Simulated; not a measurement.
**Ga₃O₂: competing structures**

Theory: DFT PBE, scalar-relativistic, plane waves, PAW. All cells share a 420 eV cutoff and Γ-centred k meshes spaced at most about 0.3 Å⁻¹ (about 0.25 or finer for metals, 2π included). No spin polarisation.

The zero of energy is the elements' standard structures at the same level (O₂ as a molecule); no fitted shifts are applied.

These are static total energies at zero pressure. The comparison covers the computed candidates alone. No dispersion correction is applied, so the spacing and binding between layers, chains or molecules are poorly described (P-3m1 at 14.9 Å³/atom, P-3m1 at 14.7 Å³/atom, R-3c, P4/mmm at 20.8 Å³/atom), and this can change margins and order among such cells. In P-3m1 at 14.9 Å³/atom, Fmm2, P-3m1 at 14.7 Å³/atom, P4/mmm at 20.8 Å³/atom, R-3m and others an odd number of electrons in the primitive cell allows no gap without spin; a larger cell or a magnetic state could open one.

Invented guesses were relaxed alike, and ends that match in structure were merged. ΔE counts from the first row. Coordination counts O atoms around Ga (those within 1.25 times the shortest such distance or 1.15 times the sum of covalent radii; the shortest distance is added where it is long for a bond; a slash parts the counts of unlike sites). The ends were matched against large subsets of the Crystallography Open Database and the Materials Project, so a missing match doesn't prove that a structure is unreported.

```tsv
#	reached from	type and space group	atoms	Å³/atom	coordination	ΔE (meV/atom)	gap on mesh (eV)	in databases
1	anti-A-type sesquioxide type (P-3m1)	P-3m1 (No. 164)	5	14.9	Ga 3/6 from 3.5 Å	0	0.00	no match
2	random cell	Fmm2 (No. 42)	5	16.2	Ga 2	60	0.00	no match
3	Mg3Bi2 type (P-3m1)	P-3m1 (No. 164)	5	14.7	Ga 3/6 from 3.1 Å	114	0.00	no match
4	anti-corundum type (R-3c)	R-3c (No. 167)	10	15.4	Ga 2	287	0.00	no match
5	random cell	P4/mmm (No. 123)	5	20.8	Ga 4/4 from 2.6 Å	472	0.00	no match
6	Li3In2 type (R-3m)	R-3m (No. 166)	5	15.7	Ga 1/6 from 2.6 Å	630	0.00	no match
7	random cell	Pm-3m (No. 221)	5	17.0	Ga 2	1063	0.00	no match
8	random cell	P4/mmm (No. 123)	5	20.5	Ga 1/8 from 4.2 Å	1103	0.00	no match
```

The lowest: Space group P-3m1 (No. 164), trigonal, a = 3.088 Å, c = 9.033 Å. Ga on a site of symmetry -3m is surrounded by 6 Ga at 2.90 Å and 6 Ga at 3.09 Å; Ga on a site of symmetry 3m is surrounded by 3 O at 1.93 Å and 3 Ga at 2.90 Å; O is surrounded by 3 Ga at 1.93 Å. Its energy over the elements is −1.01 eV/atom. It lies below the elements, which doesn't yet make it stable against other compounds or structures. An observed structure of this formula, if there is one, may be missing.

```cif
data_structure
_symmetry_space_group_name_H-M 'P-3m1'
_symmetry_Int_Tables_number 164
_cell_length_a 3.0882
_cell_length_b 3.0882
_cell_length_c 9.0325
_cell_angle_alpha 90.000
_cell_angle_beta 90.000
_cell_angle_gamma 120.000
_cell_volume 74.60
loop_
_atom_site_label
_atom_site_type_symbol
_atom_site_symmetry_multiplicity
_atom_site_Wyckoff_symbol
_atom_site_fract_x
_atom_site_fract_y
_atom_site_fract_z
_atom_site_occupancy
Ga1 Ga 1 a 0.00000 0.00000 0.00000 1
Ga2 Ga 2 d 0.33333 0.66667 0.74749 1
O1 O 2 d 0.33333 0.66667 0.33538 1
```

The second: Space group Fmm2 (No. 42), orthorhombic, a = 5.982 Å, b = 6.360 Å, c = 8.495 Å. Around Ga on a site of symmetry mm2 lie 2 O at 1.96 Å; around Ga on a site of symmetry 2 lie 2 O at 1.94 Å; around O lie 3 Ga at 1.94–1.96 Å. Counting O atoms around Ga, the first has Ga 3/6 from 3.5 Å and the second has Ga 2. Cells relaxed within their symmetry can be saddle points.

```
Ga O
1.0
     0.00000    3.17996    4.24767
     2.99102    0.00000    4.24767
     2.99102    3.17996    0.00000
Ga O
3 2
Cartesian
  2.9910 3.1800 7.3133
  4.4865 4.7699 5.6801
  1.4955 1.5900 1.4324
  2.9910 4.9873 4.4657
  2.9910 1.3726 4.4657
```

Some candidate types were left out of the draw beforehand, so a known form may be missing.
